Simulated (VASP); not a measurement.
## CdO: relaxation of cell and atoms with PBE

Crystal: CdO.

```
Cd O
1.0
     2.60980    0.00000    0.00000
     0.00000    2.60980    0.00000
     0.00000    0.00000    2.60980
Cd O
1 1
Cartesian
  0.0000 0.0000 0.0000
  1.3049 1.3049 1.3049
```

The cell was built by a generator and needn't be a form met in nature.

| Property | Result |
| --- | --- |
| Program | VASP 6.6.1 |
| Task | relaxation of cell and atoms |
| Functional | PBE |
| Potentials or basis | VASP PAW PBE potentials, release 64 (Cd, O) |
| Cutoff | 520 eV |
| k mesh | 4 × 4 × 4 |
| Occupations | gaussian, width 0.1 eV |
| Spin | no spin polarisation |
| Target pressure | 150 GPa |
| Further INCAR settings | ALGO = Normal; EDIFF = 1e-07; IBRION = 2; EDIFFG = -0.002; NSW = 80; ISIF = 3 |
| Target pressure | 150 GPa |

```
Relaxed volume                                         : 8.37 Å³/atom
Relaxed cell                                           : a = 2.558 Å, b = 2.558 Å, c = 2.558 Å, α = 90.00°, β = 90.00°, γ = 90.00°
Space group after relaxing (to 0.05 Å)                 : Pm-3m (No. 221)
Energy change on relaxing (the enthalpy is what falls) : +418.2 meV/atom
Ionic steps                                            : 5
Pressure after relaxing                                : 150.0 GPa
Band gap on the k mesh                                 : 0.35 eV, indirect (least direct gap 2.77 eV)
```

The path:
| step | energy change (eV) | largest force (eV/Å) | pressure (GPa) | volume (Å³) |
| --- | --- | --- | --- | --- |
| 1 | 0.0000 | 0.0000 | 112.51 | 17.78 |
| 2 | 7.3440 | 0.0000 | 457.00 | 12.94 |
| 3 | 0.7198 | 0.0000 | 144.63 | 16.87 |
| 4 | 0.8069 | 0.0000 | 148.65 | 16.78 |
| 5 | 0.8364 | 0.0000 | 150.01 | 16.75 |

Final structure:
```
CELL_PARAMETERS angstrom
2.55843 0.00000 0.00000
0.00000 2.55843 0.00000
0.00000 0.00000 2.55843
ATOMIC_POSITIONS crystal
Cd 0.00000 0.00000 0.00000
O 0.50000 0.50000 0.50000
```

Levels at points of the mesh, in eV from the valence-band top:
```tsv
k point	band 7	band 8	band 9	band 10	band 11	band 12
(0.00, 0.00, 0.00)	-2.42	-2.42	-2.42	0.35	16.66	16.66
(0.50, 0.00, 0.00)	-4.80	0.00	0.00	6.31	8.91	14.88
(0.50, 0.50, 0.00)	-6.69	-6.04	-1.28	5.42	11.96	11.96
(0.50, 0.50, 0.50)	-0.60	-0.60	-0.60	6.27	6.27	6.27
```

Wall time 13 s on 1 thread of AMD EPYC 7R13 Processor (Zen 3), on a shared host, peak memory 0.1 GiB.

Caveat: the k mesh is coarse (spacing up to 0.60 Å⁻¹), so the values aren't converged; the cell is relaxed towards a set pressure, so the enthalpy falls and the energy may rise. A k mesh can miss the band edges.
